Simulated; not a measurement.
## NiAs-type EuO

Computed with an electronic-structure code (plane waves, PAW, 420 eV cutoff): PBE+U (U_eff = 6 eV on Eu 4f), scalar-relativistic, collinear spin, Γ-centred 10×10×6 mesh, 0.05 eV Gaussian smearing. The datasets are the program's generated set soft_2.

Space group P6_3/mmc (No. 194). a = 3.585 Å, b = 3.585 Å, c = 6.321 Å, α = 90.00°, β = 90.00°, γ = 120.00°
```
atom  site  symmetry       x       y       z
  Eu    2a      -3m.  0.0000  0.0000  0.0000
   O    2c      -6m2  0.3333  0.6667  0.2500
```

This is a trial structure; measured cells of the compound in the Crystallography Open Database are in space group Fm-3m (rock salt).

Magnetic state: ferromagnetic, site spin moments Eu 6.78; O -0.07 μB.

Which orbitals make up the states within about 0.6 eV of each band edge?

Valence edge: Eu 4f 76 %, O 2p 20 %. Conduction edge: Eu 5d 85 %. Shares are among the projected shells; the gap is 0.76 eV.

Density of states (tetrahedra, averaged over 0.5 eV; states/eV per cell of 4 atoms; energy in eV from the Fermi level; projections on Löwdin-orthogonalised atomic orbitals, summed over sites):

```
    E  total  Eu 4f up  O 2p  Eu 5d up  Eu 5d down  Eu 6s
-4.60    0.1       0.0   0.1       0.0         0.0    0.0
-4.10    2.7       0.1   1.8       0.4         0.2    0.2
-3.60    6.6       0.2   4.7       0.6         0.6    0.3
-3.10    9.2       1.0   6.9       0.5         0.5    0.1
-2.60    5.2       0.2   4.5       0.0         0.3    0.0
-2.10    0.2       0.0   0.2       0.0         0.0    0.0
-1.60    9.3       9.2   0.1       0.1         0.0    0.0
-1.10   17.2      16.2   0.8       0.2         0.0    0.0
-0.60    1.4       1.0   0.3       0.1         0.0    0.0
-0.10    0.0       0.0   0.0       0.0         0.0    0.0
 0.40    0.0       0.0   0.0       0.0         0.0    0.0
 0.90    0.3       0.0   0.0       0.2         0.0    0.0
 1.40    0.6       0.0   0.0       0.5         0.0    0.0
 1.90    1.1       0.0   0.1       0.5         0.4    0.1
 2.40    1.6       0.0   0.2       0.6         0.6    0.1
 2.90    2.4       0.0   0.3       1.2         0.6    0.1
 3.40    2.9       0.0   0.3       1.1         1.0    0.2
 3.90    2.9       0.0   0.3       1.2         1.0    0.2
 4.40    3.2       0.0   0.3       1.3         1.0    0.2
 4.90    3.2       0.0   0.3       1.2         1.2    0.2
```

Formal charges Eu²⁺, O²⁻ leave Eu²⁺ with an open 4f⁷ shell. A part-filled shell gives a gap only if something splits it: here on each such atom exchange fills one spin channel and leaves the other empty, so the half-filled shell acts almost as a closed one, and the gap is 0.76 eV.

The gap runs from the occupied 4f levels to the empty 5d band of the same element, so it moves with the U that sets the depth of the f levels.

Hund's first rule gives Eu²⁺ with 7 f electrons 7 unpaired spins, a spin moment of 7 μB; the run has 6.78 μB on Eu (atomic spheres) and 6.99 f electrons on orthogonalised orbitals. The moment is close to the ion's, so in this run the shell is localised and nearly fully polarised.

Scalar-relativistic only: spin–orbit splittings of the heavy atoms' levels are missing. The run wasn't fully tested for a lower electronic state. Site moments are of spin, integrated over atomic spheres. The moments were started parallel, and the real magnetic order may be another.

Run time: the run behind this (4 atoms in its input, 2 SCF iterations) took 39 s (wall time) on 2 threads of Arm Neoverse V2, with a peak memory of 0.9 GiB. Launch command: `dft run input.yaml --threads 2 --pin off --max-ram 2662MiB --backend cpu --events-out ev --progress --plain --runs-dir out`. The host was shared, and the program was a development build.
